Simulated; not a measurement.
An input:

```yaml
crystal:
  lattice:
    - [-3.4128368434, 3.0364212394, 1.3866243494]
    - [3.0364212394, -3.4128368434, 1.3866243494]
    - [2.8919469185, 2.8919469185, -2.0760302176]
  atoms:
    - { symbol: As, position: [0.0335656455, 0.9664343545, 1.0] }
    - { symbol: As, position: [0.7164343545, 0.2835656455, 0.5] }
hamiltonian:
  xc: r2scan
  pseudopotentials:
    kind: paw_fr
    paw:
      As: "pseudopotentials/As.paw"
basis:
  ecutwfc: 500
  fft_grid_basis: typed
kpoints:
  mp_grid: { grid: [14, 14, 9], shift: [0, 0, 0] }
magnetization:
  noncollinear: true
  spin_orbit: true
scf:
  occupations: { method: fermi_dirac, width: 0.1 }
```

Output

```
Engine: dft, x86_64-unknown-linux-gnu
Pseudopotentials: kind: paw_fr
Pseudopotential: As, paw_fr, valence charge 15, recommended cutoff 500 eV (meta_gga) 
Functional definition: r2SCAN
  parameter k0 = 0.174
  parameter k1 = 0.065
  parameter a1 = 4.9479
  exchange = r2scan_x(k0 = k0, k1 = k1, a1 = a1)
  correlation = r2scan_c
non-collinear run that drives no moment, with spin-orbit: no starting moment large enough to seed its density (crystal.atoms[].spin), no starting occupations that ask for one, no magnetisation constraint and no magnetic field, so the semilocal B_xc is pinned to zero
Crystal: 2 atoms, lattice volume = 46.684 Å³
Basis set: ecut = 500 eV, 1197 PW (Γ), exchange–correlation on 144×144×144 points (64 copies of the dense FFT grid, shifted against one another)
Bands: 38, of which v1, the nominal top of the filled ones, is band 30 counted from 1 (29 counted from 0)
Symmetry: 4 space group operations + 4 with time reversal
Magnetic group: BNS 15.86 (UNI 93), of the structure as read, at distance tolerance 3.6e-5 Å
k-points: 477 of 1764
Projection manifold: j_resolved (fully-relativistic pseudo-atomic orbitals)
Non-local potential: As, projectors of the file, l = 0: 2, l = 1: 4, l = 2: 6, l = 3: 2
PAW form: soft (Blöchl's): semilocal exchange-correlation on the pseudo side does not see the compensation charge
PAW frozen core: As, regenerated for the run's functional (the file was generated under x = pbe(κ = 0.804, μ = 0.2195149727645171), c = pbe(β = 0.06672455060314922))
PAW one-centre angular grid: As, 590 points (default); XC on 257 of its mesh's 2695 points in the sphere
Initial density: superposition of atomic densities (chi_scale 0.1, normalization cell)
Initial wavefunctions: pseudopotential atomic-orbital guess
Functional: x = r2scan, c = r2scan; τ floored in thin density (d = 2e-4 eV/Å³)
iter 1 solved again at ethr=5.91e-4 eV; its pass at ethr=3.10e-3 eV (dr2=1.77e-1 eV) is discarded
SCF iter   1: F=—  HF=-9722.845794 eV  |F-HF|=—  |Δ(HF+E_count)|=         —  Δρ=2.37e-2  dr2=1.78e-1  dr2_τ=7.13e-4  dr2_m=0.00e0 (ungated)  ethr=5.91e-4  |M|=0.00e0 ∫|m|=0.00e0 μB  |m|>n=0.0e0 m-floor=0.0e0 τ_xc=0.0e0  β_m=0.30  ⟨swp⟩=1.4  Hψ=53454  notcnv=0
spin=Noncollinear: Kerker preconditioning applied to the charge; magnetization (m_x, m_y, m_z) channels mix plain (no charge-response kernel on spin).
SCF iter   2: F=—  HF=-9722.875796 eV  |F-HF|=—  |Δ(HF+E_count)|=   3.00e-2  Δρ=1.90e-2  dr2=1.20e-1  dr2_τ=2.63e-4  dr2_m=0.00e0 (ungated)  ethr=5.91e-4  |M|=0.00e0 ∫|m|=0.00e0 μB  |m|>n=0.0e0 m-floor=0.0e0 τ_xc=0.0e0  β_m=0.65  ⟨swp⟩=1.6  Hψ=9541  notcnv=0
SCF iter   3: F=—  HF=-9722.903880 eV  |F-HF|=—  |Δ(HF+E_count)|=   2.81e-2  Δρ=3.46e-3  dr2=9.41e-3  dr2_τ=2.03e-5  dr2_m=0.00e0 (ungated)  ethr=4.00e-4  |M|=0.00e0 ∫|m|=0.00e0 μB  |m|>n=0.0e0 m-floor=0.0e0 τ_xc=0.0e0  β_m=0.64  ⟨swp⟩=2.0  Hψ=10861  notcnv=0
SCF iter   4: F=—  HF=-9722.903929 eV  |F-HF|=—  |Δ(HF+E_count)|=   4.92e-5  Δρ=1.69e-3  dr2=2.10e-3  dr2_τ=4.14e-6  dr2_m=0.00e0 (ungated)  ethr=3.14e-5  |M|=0.00e0 ∫|m|=0.00e0 μB  |m|>n=0.0e0 m-floor=0.0e0 τ_xc=0.0e0  β_m=0.82  ⟨swp⟩=3.0  Hψ=16419  notcnv=0
SCF iter   5: F=—  HF=-9722.904242 eV  |F-HF|=—  |Δ(HF+E_count)|=   3.12e-4  Δρ=3.13e-4  dr2=9.12e-5  dr2_τ=2.91e-7  dr2_m=0.00e0 (ungated)  ethr=6.99e-6  |M|=0.00e0 ∫|m|=0.00e0 μB  |m|>n=0.0e0 m-floor=0.0e0 τ_xc=0.0e0  β_m=0.91  ⟨swp⟩=2.0  Hψ=11470  notcnv=0
SCF iter   6: F=—  HF=-9722.904233 eV  |F-HF|=—  |Δ(HF+E_count)|=   8.61e-6  Δρ=1.06e-4  dr2=6.95e-6  dr2_τ=1.76e-8  dr2_m=0.00e0 (ungated)  ethr=3.04e-7  |M|=0.00e0 ∫|m|=0.00e0 μB  |m|>n=0.0e0 m-floor=0.0e0 τ_xc=0.0e0  β_m=0.95  ⟨swp⟩=2.0  Hψ=11497  notcnv=0
SCF iter   7: F=—  HF=-9722.904235 eV  |F-HF|=—  |Δ(HF+E_count)|=   1.68e-6  Δρ=3.45e-5  dr2=1.07e-6  dr2_τ=1.95e-9  dr2_m=0.00e0 (ungated)  ethr=2.32e-8  |M|=0.00e0 ∫|m|=0.00e0 μB  |m|>n=0.0e0 m-floor=0.0e0 τ_xc=0.0e0  β_m=0.98  ⟨swp⟩=2.0  Hψ=10519  notcnv=0
SCF iter   8: F=-9722.904235 eV  HF=-9722.904235 eV  |F-HF|=1.20e-10  |Δ(HF+E_count)|=   3.60e-7  Δρ=9.59e-6  dr2=8.91e-8  dr2_τ=1.86e-10  dr2_m=0.00e0 (ungated)  ethr=3.33e-10  |M|=0.00e0 ∫|m|=0.00e0 μB  |m|>n=0.0e0 m-floor=0.0e0 τ_xc=0.0e0  ⟨swp⟩=1.3  Hψ=22240  notcnv=0
SCF 1 converged in 8 iterations: F = -9722.904235 eV  dr2 = 8.91e-8
SCF converged after 8 iterations
Magnetization: |M| = 0.0000 μB,  M = (+0.0000, +0.0000, +0.0000) μB
Absolute magnetization: 0.0000 μB (∫|m|)
  site 0: m = (+0.0000, +0.0000, +0.0000) μB, |m| = 0.0000 μB  (R = 1.02 Å)
  site 1: m = (+0.0000, +0.0000, +0.0000) μB, |m| = 0.0000 μB  (R = 1.02 Å)
Free energy (F): -9722.904235 eV
Harris-Foulkes:  -9722.904235 eV  (|F-HF|=1.20e-10)
Internal energy: -9722.887605 eV  (E = F + TS)
E sigma→0 (E₀):  -9722.895920 eV
Entropy (-TS):   -0.016630 eV (-8.315 meV/atom)
Fermi energy:    9.080741 eV
--- Per-component energies (eV) ---
  E_band       = -523.154450
  E_kinetic    = 204.344159
  E_local      = -3606.912072  (includes V_loc(G=0)·N_el)
  E_nonlocal   = -1339.982753
  E_hartree    = 1968.397116
  E_xc         = -147.883859
  E_vxc        = -168.292151  (∫ρ·V_xc dr)
  E_paw        = -3688.560762  (= ΣΔE_a)
  E_vpaw       = 441.898028  (= ΣTr[D̂ρ^β])
  E_aug_tail   = -0.000012  (compensation charges beyond the density's cutoff)
  E_vtau       = 8.992246  (kinetic-family band-sum trace: ∫τ·v_τ [+ j·A + Jᵃ·Aᵃ] dr)
  E_ewald      = -3109.407120
  E_core_change = -2.882303  (= ΣΔE_core)
  E_smearing   = -0.016630  (= −TS)
  E_closure    = -0.000000  (closes the sum)
  Σ components = -9722.904235   (vs F -9722.904235, Δ=0.00e0)
```

Launched by

```sh
dft run input.yaml --threads 1 --pin off --max-ram 3584MiB --backend cpu --events-out ev --progress --plain --runs-dir out
```

On 1 thread of Intel(R) Xeon(R) Platinum 8259CL CPU @ 2.50GHz (Skylake/Cascade Lake) (shared host) this took about 250 s of wall time and 240 s of CPU time.
